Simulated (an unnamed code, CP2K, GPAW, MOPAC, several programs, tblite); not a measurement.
Cs2SnBr6 (vacancy-ordered double perovskite) from semi-empirical methods to plane-wave DFT

Cs2SnBr6 built on the vacancy-ordered double perovskite prototype, relaxed with r2SCAN in the unnamed code, was computed with several methods. It is cubic, Fm-3m (No. 225); conventional cell a = 10.990 Å, 36.87 Å³ an atom. Cs has 12 Br at 3.89 Å; Sn has 6 Br at 2.63 Å; Br has 1 Sn at 2.63 Å and 4 Cs at 3.89 Å. The values are computed, spin-unpolarised, and not measurements.

```
CELL_PARAMETERS angstrom
0.00000 5.49494 5.49494
5.49494 0.00000 5.49494
5.49494 5.49494 0.00000
ATOMIC_POSITIONS crystal
Cs 0.25000 0.25000 0.25000
Cs 0.75000 0.75000 0.75000
Sn 0.00000 0.00000 0.00000
Br 0.23932 0.76068 0.76068
Br 0.23932 0.76068 0.23932
Br 0.76068 0.23932 0.76068
Br 0.76068 0.23932 0.23932
Br 0.76068 0.76068 0.23932
Br 0.23932 0.23932 0.76068
```

Gaps and times are for a single point on this cell; volume and bulk modulus come from each method's own relaxation or energy curve at fixed shape, which is too stiff where a cell has free coordinates or axes. Times are rough, from shared hosts (Arm Neoverse N1), and each method has its own mesh and cell size. A double dagger marks a value from a curve with shape and coordinates held. GFN1-xTB (tblite): levels, charges or heat of formation failed a check of plausibility, so no values are given. PM6 (MOPAC), PM7 (MOPAC), GFN1-xTB (tblite), GFN2-xTB (tblite) treat a cluster of cells at its zone centre, which samples few k points: where these miss a band edge, the gap comes out too large for that reason alone. Gaps from k meshes are read at a limited set of points (mesh, symmetry points, PBE's band edges), so each method's own least gap may be somewhat smaller. xTB and the PM methods were fitted mostly to molecules, and can miss a solid's gap by electronvolts. Minimal bases can be far off for gaps. GLLB-SC's gap includes the derivative discontinuity. d marks a direct gap, i an indirect one (no mark: not told apart), a dash a value that wasn't computed or didn't pass its checks.

```json
{"method": "GFN1-xTB (tblite)", "kind": "tight binding", "gap (eV)": "–", "own volume (Å³/atom)": "–", "bulk modulus (GPa)": "–", "atoms computed": "36", "processor time": "–"}
{"method": "GFN2-xTB (tblite)", "kind": "tight binding", "gap (eV)": "0.81", "own volume (Å³/atom)": "–", "bulk modulus (GPa)": "–", "atoms computed": "36", "processor time": "–"}
{"method": "PM7 (MOPAC)", "kind": "semi-empirical", "gap (eV)": "8.04", "own volume (Å³/atom)": "–", "bulk modulus (GPa)": "–", "atoms computed": "36", "processor time": "–"}
{"method": "PM6 (MOPAC)", "kind": "semi-empirical", "gap (eV)": "6.42", "own volume (Å³/atom)": "–", "bulk modulus (GPa)": "–", "atoms computed": "36", "processor time": "–"}
{"method": "light PBE (260 eV and a coarse mesh)", "kind": "light plane-wave", "gap (eV)": "1.44 d", "own volume (Å³/atom)": "–", "bulk modulus (GPa)": "–", "atoms computed": "9", "processor time": "5.5 s"}
{"method": "PBE", "kind": "semilocal", "gap (eV)": "1.45 d", "own volume (Å³/atom)": "39.56", "bulk modulus (GPa)": "22‡", "atoms computed": "9", "processor time": "22 s"}
{"method": "PBE/SZV (CP2K)", "kind": "small basis", "gap (eV)": "1.47 d", "own volume (Å³/atom)": "–", "bulk modulus (GPa)": "–", "atoms computed": "9", "processor time": "–"}
{"method": "r2SCAN", "kind": "semilocal", "gap (eV)": "1.83 d", "own volume (Å³/atom)": "36.87", "bulk modulus (GPa)": "27‡", "atoms computed": "9", "processor time": "46 s"}
{"method": "PBE/DZVP (CP2K)", "kind": "small basis", "gap (eV)": "1.39 d", "own volume (Å³/atom)": "39.31‡", "bulk modulus (GPa)": "21‡", "atoms computed": "9", "processor time": "–"}
{"method": "GLLB-SC (GPAW)", "kind": "model potential", "gap (eV)": "3.06", "own volume (Å³/atom)": "–", "bulk modulus (GPa)": "–", "atoms computed": "9", "processor time": "–"}
```

Against r2SCAN (1.83 eV) and with closed or daggered gaps left aside, the nearest gap at the points sampled is that of PBE/SZV (CP2K) (-0.36 eV) and the farthest that of PM7 (MOPAC) (+6.21 eV). r2SCAN is only a yardstick of convenience: semilocal gaps usually lie below measured ones, which GLLB-SC and hybrids aim to mend.

Volumes against r2SCAN's: PBE +7.3 %.

Spin-orbit coupling is left out, which matters wherever the heavy atoms make up the band edges.
